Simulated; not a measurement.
**Equilibrium volume of BN by functional**

```
B N
1.0
     0.00000    1.81235    1.81235
     1.81235    0.00000    1.81235
     1.81235    1.81235    0.00000
B N
1 1
Direct
  0.00000 0.00000 0.00000
  0.25000 0.25000 0.25000
```

The cell was built from the zincblende type and relaxed in the same program, and has space group F-43m; it needn't be a known or the stable phase.

All-electron LAPW, scalar-relativistic.

Settings: a Γ-centred 16×16×16 k mesh, Fermi–Dirac smearing of 0.03 eV, basis error target 0.25 meV/atom, no spin polarisation.

With PBE, a Birch–Murnaghan fit over five volumes gives V0 = 5.95 Å³/atom, B0 = 371.9 GPa and B0′ = 3.68. At the listed cell (5.95 Å³/atom) the functionals give these pressures:

```json
{"functional": "PBE", "P (GPa)": "-0.01"}
{"functional": "LDA", "P (GPa)": "-13.72"}
{"functional": "PBEsol", "P (GPa)": "-5.90"}
{"functional": "r²SCAN", "P (GPa)": "-4.72"}
```

Problem. Taking the stiffness at this cell, B = B0 + B0′P = 371.9 GPa, to hold for all functionals, estimate each one's zero-pressure volume for this shape.

Solution. Murnaghan's form from the cell, V0 = V (1 − B0′P/B)^(−1/B0′), gives LDA 5.75, PBEsol 5.86, r²SCAN 5.88 Å³/atom, against 5.95 for PBE; in length, LDA -1.1 %, PBEsol -0.5 %, r²SCAN -0.4 % from PBE. Each functional's own stiffness differs, by 20 to 30 % at times, and the shifts of volume are uncertain by as much.

Cost: 8 timed runs behind this (inputs of 2 atoms) took 17 to 22 s of wall time each (median 18 s), on one thread (processor not recorded). Launch command of the longest: `dft run input.yaml --threads 1 --pin off --max-ram 2048MiB --backend cpu --events-out ev --progress --plain --runs-dir out`. The program was a development build.
